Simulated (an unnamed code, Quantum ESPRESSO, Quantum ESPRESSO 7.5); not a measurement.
# stanene, 1 layer: biaxial strain by an ASE script

Wanted: deformation of the bands of stanene, 1 layer, driven from Python.

Method: plane-wave DFT, PBE, GBRV ultrasoft pseudopotentials (geometry by the unnamed code with PAW datasets; geometry under PBE), in Quantum ESPRESSO 7.5.

**1. The starting structure**

The cell holds 2 atoms: 2 Sn. Cell: a = 4.670 Å, b = 4.670 Å, c = 15.850 Å, α = 90.0°, β = 90.0°, γ = 120.0°. It derives from Sn. Vacuum lies along c.

**2. Geometry from the unnamed code**

The geometry comes first, from a plane-wave PAW code, so that the later runs on this slab share one structure.

Contents of input.yaml:

```yaml
crystal:
  lattice:
    - [4.67, 0.0, 0.0]
    - [-2.335, 4.0443386357, 0.0]
    - [0.0, 0.0, 15.85]
  atoms:
    - { symbol: Sn, position: [0.6666666667, 0.3333333333, 0.4731861199] }
    - { symbol: Sn, position: [0.3333333333, 0.6666666667, 0.5268138801] }
kpoints:
  mp_grid: { grid: [6, 6, 1] }
hamiltonian:
  xc: pbe
scf:
  occupations: { method: fermi_dirac, width: 0.05 }
  convergence: { dr2_threshold: 1.0e-08 }
efield:
  axis: 3
  dipole_correction: true
  ramp_position: 0.97
  ramp_width: 0.04
relax:
  f_tol: 0.01
  cell: { fix: [c, alpha, beta] }
output:
  write_potential: true
  write_density: true
  volumetric_format: npy
```

On the command line:

```sh
$ dft run input.yaml --threads 4 --pin off --max-ram 8192MiB --backend cpu --events-out ev --progress --plain --runs-dir out
```

Numbers of over 12 decimals in the logs are rounded to 6 here.

The program printed:

```text
Warning: relax.cell: scf.convergence.dr2_threshold = 1e-8 eV is looser than the 2e-10 eV advised for a relaxation that steers and ends on the stress (1e-10 eV for each atom of the cell: 2). What an SCF threshold leaves in a stress goes as its square root, and in the free energy as the threshold itself, and one threshold admits the most on a small cell: [figures from the program's tests cut] Set scf.convergence.dr2_threshold to 2e-10 eV or tighter. The threshold is an SCF's pass mark: one that does not reach it within its budget of iterations ends unconverged, or closes short of it on a stop that the run arms, and scf.convergence.dr2_threshold's page says what that costs each kind of run
Engine: dft, aarch64-unknown-linux-gnu
Pseudopotentials: kind: paw
Pseudopotential: Sn, paw, valence charge 14, recommended cutoff 420 eV (normal), Sn.paw
Functional definition: PBE
  parameter kappa = 0.804
  parameter beta = 0.066725
  exchange = pbe_x(kappa = kappa, mu = beta*pi^2/3)
  correlation = pbe_c(beta = beta)
Crystal: 2 atoms, lattice volume = 299.360 Å³
Basis set: ecut = 420 eV, 5891 PW (Γ), exchange–correlation on 64×64×216 points (8 copies of the dense FFT grid, shifted against one another)
Bands: 18, of which v1, the nominal top of the filled ones, is band 14 counted from 1 (13 counted from 0)
Symmetry: 6 space group operations
k-points: 7 of 36 (time reversal used)
Non-local potential: Sn, projectors of the file, l = 0: 2, l = 1: 2, l = 2: 2, l = 3: 2
PAW form: soft (Blöchl's): semilocal exchange-correlation on the pseudo side does not see the compensation charge
PAW one-centre angular grid: Sn, 590 points (default); XC on 64 Gauss nodes
Initial density: superposition of atomic densities (neutral atoms: chi_scale 0, normalization atom), corrected by the library's trained network
Initial wavefunctions: pseudopotential atomic-orbital guess
Functional: x = pbe(κ = 0.804, μ = 0.219515), c = pbe(β = 0.066725)
SCF iter   1: F=—  HF=-12047.520492 eV  |F-HF|=—  |Δ(HF+E_count)|=         —  Δρ=7.70e-4  dr2=5.59e-3  ethr=1.77e-3  p=0.001 e·Å  D=3.62e-4 V/Å  ΔV_dip=-0.01 eV  dr2_dipole=5.12e-7  V_vac-E_F(+/−)=4.42/4.43 eV  ⟨swp⟩=7.6  Hψ=751  notcnv=0
efield: sawtooth ramp at fractional position 0.9700 (set: `efield.ramp_position`, or a place that a band, a saddle search or an elastic batch's reference lends), width 0.0400; the density the first Hamiltonian is built on has a dipole p = 0.001 e·Å; the dipole correction subtracts the counter field D = 3.62e-4 V/Å, which shifts the + side's vacuum level by -0.01 eV against the − side's; the planar-averaged density in the ramp window peaks in size at 4.7e-5 e/Å³
preconditioner: auto → LDOS  [metal: Δε(μ)=0.284 eV  Ē_g=7.022 eV  σ=0.050 eV  W_gap=0.50  n_scr=38 (ndim 8)  ℏωp=6.1 eV  f_vac=0.685  D(μ)=1.13/eV (n_scr^D=4)  β→1.0]
SCF iter   2: F=—  HF=-12047.521327 eV  |F-HF|=—  |Δ(HF+E_count)|=   8.35e-4  Δρ=6.21e-4  dr2=1.37e-3  ethr=2.00e-5  p=0.000 e·Å  D=1.78e-5 V/Å  ΔV_dip=-0.00 eV  dr2_dipole=9.21e-9  V_vac-E_F(+/−)=4.26/4.26 eV  ⟨swp⟩=2.4  Hψ=311  notcnv=0
SCF iter   3: F=—  HF=-12047.521198 eV  |F-HF|=—  |Δ(HF+E_count)|=   1.29e-4  Δρ=2.31e-4  dr2=2.49e-4  ethr=4.89e-6  p=0.000 e·Å  D=2.60e-5 V/Å  ΔV_dip=-0.00 eV  dr2_dipole=5.69e-9  V_vac-E_F(+/−)=4.27/4.27 eV  ⟨swp⟩=2.0  Hψ=246  notcnv=0
SCF iter   4: F=—  HF=-12047.521135 eV  |F-HF|=—  |Δ(HF+E_count)|=   6.29e-5  Δρ=5.39e-5  dr2=2.11e-5  ethr=8.88e-7  p=0.000 e·Å  D=1.09e-5 V/Å  ΔV_dip=-0.00 eV  dr2_dipole=9.14e-10  V_vac-E_F(+/−)=4.26/4.26 eV  ⟨swp⟩=2.0  Hψ=212  notcnv=0
SCF iter   5: F=—  HF=-12047.521138 eV  |F-HF|=—  |Δ(HF+E_count)|=   2.86e-6  Δρ=1.27e-5  dr2=8.27e-7  ethr=7.53e-8  p=0.000 e·Å  D=1.95e-6 V/Å  ΔV_dip=-0.00 eV  dr2_dipole=1.97e-11  V_vac-E_F(+/−)=4.26/4.26 eV  ⟨swp⟩=3.0  Hψ=227  notcnv=0
SCF iter   6: F=—  HF=-12047.521168 eV  |F-HF|=—  |Δ(HF+E_count)|=   2.96e-5  Δρ=4.15e-6  dr2=5.12e-8  ethr=2.95e-9  p=-0.000 e·Å  D=-1.78e-8 V/Å  ΔV_dip=0.00 eV  dr2_dipole=8.77e-13  V_vac-E_F(+/−)=4.26/4.26 eV  ⟨swp⟩=2.0  Hψ=226  notcnv=0
SCF iter   7: F=-12047.521168 eV  HF=-12047.521168 eV  |F-HF|=6.05e-9  |Δ(HF+E_count)|=   1.25e-9  Δρ=6.09e-7  dr2=1.58e-9  ethr=3.57e-11  p=0.000 e·Å  D=1.17e-7 V/Å  ΔV_dip=-0.00 eV  dr2_dipole=2.98e-13  V_vac-E_F(+/−)=4.26/4.26 eV  ⟨swp⟩=9.7  Hψ=849  notcnv=0
SCF 1 converged in 7 iterations: F = -12047.521168 eV  dr2 = 1.58e-9
  greatest PAW one-centre occupation: 0.991 electrons in one spin orbital (limit 2), on the Sn atom at site 1 (counted from 0), in its partial waves of l = 2
relax step   1: F+E_penalty+E_count = -12047.52116772 eV  Δ(F+E_penalty+E_count) = +0.000e0 eV  max|allowed force component| = 1.916e-2 eV/Å  Δτ_max = 0.0000 Å  P = +0.035 GPa  Ω = 299.360 Å³  fix = [c, alpha, beta]  reactions: c +0.009 GPa  (7 SCF iters, accepted)
Crystal: 2 atoms, lattice volume = 299.898 Å³
Initial density: handed on by an earlier stage of this run
Initial wavefunctions: those handed on with the density
iter 1 solved again at ethr=1.02e-7 eV; its pass at ethr=3.10e-3 eV (dr2=2.85e-5 eV) is discarded
SCF iter   1: F=—  HF=-12047.521229 eV  |F-HF|=—  |Δ(HF+E_count)|=         —  Δρ=1.04e-4  dr2=2.21e-5  ethr=1.02e-7  p=0.000 e·Å  D=1.17e-7 V/Å  ΔV_dip=-0.00 eV  dr2_dipole=1.18e-13  V_vac-E_F(+/−)=4.26/4.26 eV  ⟨swp⟩=3.0  Hψ=881  notcnv=0
efield: sawtooth ramp at fractional position 0.9700 (set: `efield.ramp_position`, or a place that a band, a saddle search or an elastic batch's reference lends), width 0.0400; the density the first Hamiltonian is built on has a dipole p = 0.000 e·Å; the dipole correction subtracts the counter field D = 1.17e-7 V/Å, which shifts the + side's vacuum level by -0.00 eV against the − side's; the planar-averaged density in the ramp window peaks in size at 2.5e-7 e/Å³
preconditioner: auto → LDOS  [metal: Δε(μ)=0.270 eV  Ē_g=6.966 eV  σ=0.050 eV  W_gap=0.50  n_scr=38 (ndim 8)  ℏωp=6.1 eV  f_vac=0.686  D(μ)=1.14/eV (n_scr^D=4)  β→1.0]
SCF iter   2: F=—  HF=-12047.521227 eV  |F-HF|=—  |Δ(HF+E_count)|=   2.10e-6  Δρ=3.21e-5  dr2=3.43e-6  ethr=7.90e-8  p=0.000 e·Å  D=1.71e-7 V/Å  ΔV_dip=-0.00 eV  dr2_dipole=1.87e-13  V_vac-E_F(+/−)=4.26/4.26 eV  ⟨swp⟩=2.0  Hψ=222  notcnv=0
SCF iter   3: F=—  HF=-12047.521248 eV  |F-HF|=—  |Δ(HF+E_count)|=   2.10e-5  Δρ=2.07e-5  dr2=1.26e-6  ethr=1.23e-8  p=0.000 e·Å  D=7.48e-8 V/Å  ΔV_dip=-0.00 eV  dr2_dipole=3.25e-13  V_vac-E_F(+/−)=4.26/4.26 eV  ⟨swp⟩=2.0  Hψ=225  notcnv=0
[...]
iter 1 solved again at ethr=3.90e-8 eV; its pass at ethr=3.10e-3 eV (dr2=1.09e-5 eV) is discarded
SCF iter   1: F=—  HF=-12047.521289 eV  |F-HF|=—  |Δ(HF+E_count)|=         —  Δρ=5.45e-5  dr2=1.08e-5  ethr=3.90e-8  p=0.000 e·Å  D=8.65e-8 V/Å  ΔV_dip=-0.00 eV  dr2_dipole=5.18e-15  V_vac-E_F(+/−)=4.25/4.25 eV  ⟨swp⟩=2.6  Hψ=842  notcnv=0
efield: sawtooth ramp at fractional position 0.9700 (set: `efield.ramp_position`, or a place that a band, a saddle search or an elastic batch's reference lends), width 0.0400; the density the first Hamiltonian is built on has a dipole p = 0.000 e·Å; the dipole correction subtracts the counter field D = 8.65e-8 V/Å, which shifts the + side's vacuum level by -0.00 eV against the − side's; the planar-averaged density in the ramp window peaks in size at 2.3e-7 e/Å³
preconditioner: auto → LDOS  [metal: Δε(μ)=0.249 eV  Ē_g=6.969 eV  σ=0.050 eV  W_gap=0.50  n_scr=38 (ndim 8)  ℏωp=6.1 eV  f_vac=0.686  D(μ)=1.14/eV (n_scr^D=4)  β→1.0]
SCF iter   2: F=—  HF=-12047.521284 eV  |F-HF|=—  |Δ(HF+E_count)|=   4.68e-6  Δρ=1.18e-5  dr2=4.27e-7  ethr=3.87e-8  p=0.000 e·Å  D=2.06e-8 V/Å  ΔV_dip=-0.00 eV  dr2_dipole=5.65e-13  V_vac-E_F(+/−)=4.26/4.26 eV  ⟨swp⟩=2.0  Hψ=155  notcnv=0
SCF iter   3: F=—  HF=-12047.521306 eV  |F-HF|=—  |Δ(HF+E_count)|=   2.17e-5  Δρ=4.32e-6  dr2=9.06e-8  ethr=1.53e-9  p=0.000 e·Å  D=1.48e-7 V/Å  ΔV_dip=-0.00 eV  dr2_dipole=3.47e-13  V_vac-E_F(+/−)=4.26/4.26 eV  ⟨swp⟩=2.0  Hψ=226  notcnv=0
SCF iter   4: F=—  HF=-12047.521306 eV  |F-HF|=—  |Δ(HF+E_count)|=   4.55e-8  Δρ=2.55e-6  dr2=1.65e-8  ethr=3.24e-10  p=0.000 e·Å  D=5.08e-8 V/Å  ΔV_dip=-0.00 eV  dr2_dipole=6.72e-14  V_vac-E_F(+/−)=4.26/4.26 eV  ⟨swp⟩=2.0  Hψ=226  notcnv=0
SCF iter   5: F=-12047.521306 eV  HF=-12047.521306 eV  |F-HF|=1.26e-9  |Δ(HF+E_count)|=   2.22e-9  Δρ=3.24e-7  dr2=4.03e-10  ethr=3.57e-11  p=0.000 e·Å  D=7.15e-8 V/Å  ΔV_dip=-0.00 eV  dr2_dipole=2.17e-14  V_vac-E_F(+/−)=4.26/4.26 eV  ⟨swp⟩=8.4  Hψ=773  notcnv=0
SCF 3 converged in 5 iterations: F = -12047.521306 eV  dr2 = 4.03e-10
relax step   3: F+E_penalty+E_count = -12047.52130576 eV  Δ(F+E_penalty+E_count) = -5.771e-5 eV  max|allowed force component| = 1.745e-3 eV/Å  Δτ_max = 0.0031 Å  P = +0.004 GPa  Ω = 300.100 Å³  energy of the carried Pulay correction = -2.552e-5 eV  fix = [c, alpha, beta]  reactions: c -0.000 GPa  (5 SCF iters, accepted)
Initial wavefunctions: pseudopotential atomic-orbital guess (no wavefunctions were taken with the density)
iter 1 solved again at ethr=3.61e-7 eV; its pass at ethr=3.10e-3 eV (dr2=1.01e-4 eV) is discarded
SCF iter   1: F=—  HF=-12047.521308 eV  |F-HF|=—  |Δ(HF+E_count)|=         —  Δρ=1.30e-6  dr2=1.90e-9  ethr=3.61e-7  p=0.000 e·Å  D=7.15e-8 V/Å  ΔV_dip=-0.00 eV  dr2_dipole=1.80e-13  V_vac-E_F(+/−)=4.26/4.26 eV  ⟨swp⟩=3.6  Hψ=1140  notcnv=0
efield: sawtooth ramp at fractional position 0.9700 (set: `efield.ramp_position`, or a place that a band, a saddle search or an elastic batch's reference lends), width 0.0400; the density the first Hamiltonian is built on has a dipole p = 0.000 e·Å; the dipole correction subtracts the counter field D = 7.15e-8 V/Å, which shifts the + side's vacuum level by -0.00 eV against the − side's; the planar-averaged density in the ramp window peaks in size at 2.3e-7 e/Å³
eigensolver tolerance schedule: the retry pair's looser diagonalisation over-reported the residual by 53148.94 of it (diagonalisation noise at an unbounded share of the residual, at the tolerance the schedule requests for it); recorded, not acted on — ethr = c·dr2/N_el stays at c = 1.0e-1
preconditioner: auto → LDOS  [metal: Δε(μ)=0.247 eV  Ē_g=6.970 eV  σ=0.050 eV  W_gap=0.50  n_scr=38 (ndim 8)  ℏωp=6.1 eV  f_vac=0.686  D(μ)=1.14/eV (n_scr^D=4)  β→1.0]
SCF iter   2: F=—  HF=-12047.521334 eV  |F-HF|=—  |Δ(HF+E_count)|=   2.62e-5  Δρ=6.43e-7  dr2=1.18e-9  ethr=6.78e-12  p=0.000 e·Å  D=8.49e-8 V/Å  ΔV_dip=-0.00 eV  dr2_dipole=4.33e-13  V_vac-E_F(+/−)=4.26/4.26 eV  ⟨swp⟩=14.3  Hψ=1165  notcnv=0
SCF iter   3: F=-12047.521334 eV  HF=-12047.521334 eV  |F-HF|=2.95e-10  |Δ(HF+E_count)|=  9.46e-11  Δρ=2.31e-7  dr2=1.59e-10  ethr=4.20e-12  p=0.000 e·Å  D=1.10e-7 V/Å  ΔV_dip=-0.00 eV  dr2_dipole=1.81e-15  V_vac-E_F(+/−)=4.26/4.26 eV  ⟨swp⟩=5.1  Hψ=710  notcnv=0
SCF 4 converged in 3 iterations: F = -12047.521334 eV  dr2 = 1.59e-10
  greatest PAW one-centre occupation: 0.991 electrons in one spin orbital (limit 2), on the Sn atom at site 0 (counted from 0), in its partial waves of l = 2
relax step   4: F+E_penalty+E_count = -12047.52133396 eV  Δ(F+E_penalty+E_count) = -2.820e-5 eV  max|allowed force component| = 1.766e-3 eV/Å  Δτ_max = 0.0000 Å  P = +0.004 GPa  Ω = 300.100 Å³  fix = [c, alpha, beta]  reactions: c -0.001 GPa  stress off target by 5.90e-3 GPa on what of the cell is left free  SCF on the basis re-selected at this cell (its energy is not comparable with the rows above)  (3 SCF iters)
basis re-selected at this cell: Δ(F+E_penalty+E_count) = -2.820e-5 eV, ΔP = -0.000 GPa vs the last step (what re-selecting the basis moved, of the pressure what is left beyond the Pulay correction that the steps carried, after the strain that the cell walked since its last selection, with what the two solves' SCF thresholds leave and, on support functions, any second-order correction that the steps lacked; it is no m [...]
SCF converged after 3 iterations
Free energy (F): -12047.521334 eV
Harris-Foulkes:  -12047.521334 eV  (|F-HF|=2.95e-10)
Internal energy: -12047.513232 eV  (E = F + TS)
E sigma→0 (E₀):  -12047.517283 eV
Entropy (-TS):   -0.008102 eV (-4.051 meV/atom)
Fermi energy:    -1.560859 eV
Dipole field:    D = 0.000000 V/Å  (p = 0.000000 e·Å, saw-weighted, corrected)
Work function:   Φ+ = 4.2576 eV   Φ− = 4.2576 eV
Levels:          The Fermi level and band energies are counted from a zero that moves with the ramp; work functions are not
--- Per-component energies (eV) ---
  E_band       = -499.279739
  E_kinetic    = 371.645552
  E_local      = -9322.091448  (includes V_loc(G=0)·N_el)
  E_nonlocal   = -64.667062
  E_hartree    = 4708.057009
  E_xc         = -763.080354
  E_vxc        = -189.244745  (∫ρ·V_xc dr)
  E_paw        = -8272.841031  (= ΣΔE_a)
  E_vpaw       = -711.036728  (= ΣTr[D̂ρ^β])
  E_aug_tail   = -0.000001  (compensation charges beyond the density's cutoff)
  E_efield     = 0.000000  (sawtooth field / dipole correction)
  E_vefield    = -0.000001  (∫n·V_field dr)
  E_ewald      = 1295.464102
  E_smearing   = -0.008102  (= −TS)
  E_closure    = -0.000000  (closes the sum)
  Σ components = -12047.521334   (vs F -12047.521334, Δ=0.00e0)
--- Forces (eV/Å), atoms counted from 1 ---
  atom   1  Sn    -0.00000000    -0.00000000     0.00176603
  atom   2  Sn     0.00000000     0.00000000    -0.00176612
  max |Σ_I F_I| component: 9.31e-8 eV/Å
--- Stress (GPa, compression-positive) ---
        0.005904      -0.000000       0.000000
       -0.000000       0.005904      -0.000000
        0.000000      -0.000000      -0.000815
  P = ⅓ Tr σ = 0.0037 GPa (0.037 kbar)
--- Band table (eV; the first three rows and the last of 7) ---
  k-point 0: bands = [... 10 lower, -10.7893, -4.7099, -1.7969, -1.7969, -1.3141, 0.4774, 1.6860, 1.6860]
  k-point 1: bands = [... 10 lower, -10.5547, -5.1884, -2.9991, -2.2082, -0.0193, 0.4544, 1.7461, 2.4433]
  k-point 2: bands = [... 10 lower, -9.8882, -6.6783, -2.9077, -2.7889, -0.4749, 0.2308, 2.4900, 3.5265]
  k-point 6: bands = [... 10 lower, -8.4438, -8.4438, -4.2763, -1.5614, -1.5614, 2.2038, 3.2953, 3.2953]
--- Relaxed structure (3 steps of the walk, 3 accepted, 1 SCFs on fresh bases) ---
  F+E_penalty+E_count = -12047.52133396 eV   max|allowed force component| = 1.766e-3 eV/Å   (the final SCF, on the basis selected at the relaxed cell)
  cell:  # Å, volume = 300.1001 Å³
    - [4.675770, 0, 0]
    - [-2.337885, 4.049335, 0]
    - [0, 0, 15.85]
  atoms:
    - { symbol: Sn, position: [0.666667, 0.333333, 0.473040] }
    - { symbol: Sn, position: [0.333333, 0.666667, 0.526960] }
```

It took 3 s on 4 threads of Arm Neoverse V2, shared host; peak memory 0.5 GiB; 11 s of CPU time.

Relaxation path:

| step | energy less that of the first step (eV) | largest force component (eV/Å) | pressure (GPa) | volume (Å³) |
| --- | --- | --- | --- | --- |
| 1 | 0.0000 | 0.0192 | 0.03 | 299.36 |
| 2 | -0.0001 | 0.0172 | 0.00 | 299.90 |
| 3 | -0.0001 | 0.0017 | 0.00 | 300.10 |
| 4* | -0.0002 | 0.0018 | 0.00 | 300.10 |

Relaxation steps marked * repeat the geometry before them on a plane-wave basis chosen anew for their cell, so energy and pressure can jump there.

Forces are held to the 6 operations that the run works with; a distortion that breaks them can't arise in this run.

| cell as run | before | after | change |
| --- | --- | --- | --- |
| a (Å) | 4.670 | 4.676 | +0.1 % |
| b (Å) | 4.670 | 4.676 | +0.1 % |

The relaxed structure:

```xyz
2
Lattice="4.6758 0.0000 0.0000 -2.3379 4.0493 0.0000 0.0000 0.0000 15.8500" Properties=species:S:1:pos:R:3
Sn    2.3379    1.3498    7.4977
Sn    0.0000    2.6996    8.3523
```

Read from the output:

```
free energy                     : -12047.5213 eV
energy at zero smearing         : -12047.5173 eV
smearing term TS                : 0.008102 eV
Fermi energy                    : -1.561 eV
gap by band count               : 1.34e-7 eV
symmetry operations             : 6
work function of the upper face : 4.258 eV
work function of the lower face : 4.258 eV
dipole along the normal         : 2.61e-7 e·Å
```

(Continued in part 2 of 2.)

[Logs are printed without paths, hosts, clocks, repeated set-up lines and the standing remarks that a program may print on its own settings, such as how far it seeks lower states.]

[Hosts, paths, dates, database ids (printed as entryN), source tags and the programs' standing remarks are cut or masked in the printed files.]

[Maps of the electrostatic potential energy from the unnamed code leave out the sawtooth potential of an applied field or a dipole correction, so their vacuum need not be flat; planar profiles and work functions include it.]
